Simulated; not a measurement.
The cell is SrTe₂Pb, ordered on the rocksalt lattice (P4/mmm) with 4 atoms a cell; cell and atoms were relaxed with r2SCAN. The symmetry is P4/mmm (No. 123, tetragonal); conventional cell a = 4.680 Å, c = 6.649 Å, 36.41 Å³ an atom. Around Pb lie 6 Te at 3.31–3.32 Å; around Te lie 4 Sr at 3.31 Å and 2 Pb at 3.32 Å; around Sr lie 6 Te at 3.31–3.32 Å; around Te lie 4 Pb at 3.31 Å and 2 Sr at 3.32 Å.

4 runs of the program on this cell differ in the functional (and in the settings that go with it). Levels are in eV from each run's valence top; v1 is the last filled band, c1 the first empty one.

Run A, mean stress +0.4 GPa (compression positive):

| point | v4 | v3 | v2 | v1 | c1 | c2 |
| --- | --- | --- | --- | --- | --- | --- |
| Γ | -1.76 | -0.29 | -0.20 | -0.20 | 2.17 | 3.31 |
| X | -1.21 | -1.12 | -0.46 | -0.02 | 1.56 | 1.96 |
| M | -2.15 | -1.12 | -1.12 | -0.84 | 2.43 | 2.43 |
| Z | -1.67 | -0.44 | -0.44 | -0.39 | 2.24 | 2.31 |

Run B, mean stress -0.2 GPa (compression positive):

| point | v4 | v3 | v2 | v1 | c1 | c2 |
| --- | --- | --- | --- | --- | --- | --- |
| Γ | -2.09 | -0.49 | -0.42 | -0.42 | 3.39 | 4.61 |
| X | -1.52 | -1.48 | -0.61 | -0.04 | 2.63 | 3.02 |
| M | -2.50 | -1.47 | -1.47 | -1.16 | 3.61 | 3.61 |
| Z | -1.96 | -0.71 | -0.71 | -0.50 | 3.35 | 3.57 |

Run C, mean stress -0.2 GPa (compression positive):

| point | v4 | v3 | v2 | v1 | c1 | c2 |
| --- | --- | --- | --- | --- | --- | --- |
| Γ | -2.02 | -0.46 | -0.39 | -0.39 | 2.74 | 3.98 |
| X | -1.46 | -1.42 | -0.60 | -0.04 | 2.02 | 2.41 |
| M | -2.43 | -1.41 | -1.41 | -1.11 | 2.98 | 2.98 |
| Z | -1.90 | -0.68 | -0.68 | -0.48 | 2.73 | 2.92 |

Run D, mean stress 0.0 GPa (compression positive):

| point | v4 | v3 | v2 | v1 | c1 | c2 |
| --- | --- | --- | --- | --- | --- | --- |
| Γ | -1.87 | -0.37 | -0.29 | -0.29 | 2.50 | 3.95 |
| X | -1.29 | -1.21 | -0.54 | -0.02 | 1.85 | 2.16 |
| M | -2.25 | -1.22 | -1.22 | -0.93 | 2.76 | 2.76 |
| Z | -1.77 | -0.53 | -0.53 | -0.43 | 2.50 | 2.65 |

Task: Match the runs to PBE, r2SCAN, HSE06, PBE0.

Result: A is PBE, B is PBE0, C is HSE06, D is r2SCAN. In order of the gap: PBE 1.14, r2SCAN 1.45, HSE06 1.58, PBE0 2.18 eV.

The calculation is spin-unpolarised, and the structure need not be a phase that has been made.

Spin-orbit coupling is left out; in compounds of Pb, Bi, Tl or Hg it can lower a gap by up to about 1 eV, split its edges or invert the bands.

The program warns that its thresholds are loose for a hybrid's stress.

The meshes of the hybrids are coarse, so their gaps aren't converged to the digits shown.

Wall times with 4 atoms in the input: PBE band structure, 12 s; PBE relaxation, 17 s; r2SCAN single point, 17 s; r2SCAN relaxation, 47 s; PBE0 single point, 3.2 min; HSE06 single point, 3.4 min. They ran on 2 threads (processor not recorded). Launch command: `dft run input.yaml --threads 2 --pin off --max-ram 2211MiB --backend cpu --events-out ev --progress --plain --runs-dir out`. Each time covers all that its run computed. The program was a development build.
